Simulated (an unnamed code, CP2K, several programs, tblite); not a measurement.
Energy against volume for CuGaSe2, ordered on the zincblende lattice (R3m) with 4 atoms a cell, at fixed shape and fractional coordinates, computed by several methods (PBE and r2SCAN, where shown, with plane waves in the unnamed code); the cell shown is that of r2SCAN. With free coordinates or axes held, a curve is too stiff, and on another method's shape its minimum isn't the method's own volume. Space group R3m (No. 160), trigonal; conventional cell a = 3.986 Å, c = 19.241 Å, 22.06 Å³ an atom. Cu is surrounded by 4 Se at 2.37–2.48 Å; Ga is surrounded by 4 Se at 2.33–2.53 Å; Se is surrounded by 1 Ga at 2.33 Å and 3 Cu at 2.37 Å; Se is surrounded by 1 Cu at 2.48 Å and 3 Ga at 2.53 Å. (Calculated; spin-unpolarised; the phase may be known or hypothetical.) Energies count from each curve's lowest point; fits are third-order Birch-Murnaghan.

```xyz
4
Lattice="1.9929 1.1506 6.4138 -1.9929 1.1506 6.4138 0.0000 -2.3012 6.4138" Properties=species:S:1:pos:R:3 pbc="T T T"
Cu    1.9929    1.1506    6.5743
Ga    0.0000    0.0000    9.4641
Se    0.0000    0.0000    7.1302
Se    0.0000    0.0000   16.9174
```

PBE/SZV (CP2K), on the shape of the cell shown:
```csv
V (Å³/atom),E (meV/atom)
19.414,350.28
20.737,183.94
22.061,84.04
23.385,25.42
24.708,0.00
```
The lowest point is an end point, so the minimum isn't bracketed.

GFN1-xTB (tblite), on the shape of the cell shown, as a cluster of 108 atoms at the zone centre:
```
V (Å³/atom)  E (meV/atom)
     19.414        153.42
     20.737         51.25
     22.061          5.60
     23.385          0.00
     24.708         23.27
```
V₀ = 22.93 Å³ an atom and B₀ = 67 GPa.

r2SCAN, on the shape of its own relaxed cell:
```csv
V (Å³/atom),E (meV/atom)
20.737,18.92
21.399,4.44
22.061,0.00
22.723,4.02
23.385,15.17
```
V₀ = 22.06 Å³ an atom and B₀ = 68 GPa.

PBE/DZVP (CP2K), on the shape of the cell shown:
```
V (Å³/atom)  E (meV/atom)
     19.414        165.28
     20.737         61.42
     22.061         13.93
     23.385          0.00
     24.708         12.50
```
The points scatter about a smooth fit, so no fit is quoted.

light PBE (260 eV, its own mesh), on the shape of the cell shown:
```csv
V (Å³/atom),E (meV/atom)
20.296,84.79
21.179,47.30
22.061,16.40
22.943,0.00
23.826,4.25
24.708,26.85
```
The points scatter about a smooth fit, as a low cutoff and a light mesh can make them, so no fit is quoted.

Wall times, where recorded: PBE single point in the unnamed code (6 runs, 4 atoms), 0.83 to 1.2 s each on 2 threads; r2SCAN single point in the unnamed code (5 runs, 4 atoms), 5.5 to 6.5 s each on 2 threads. They ran on Intel Xeon 6975P-C (Granite Rapids). The hosts were shared with other jobs. The unnamed code was a development build.
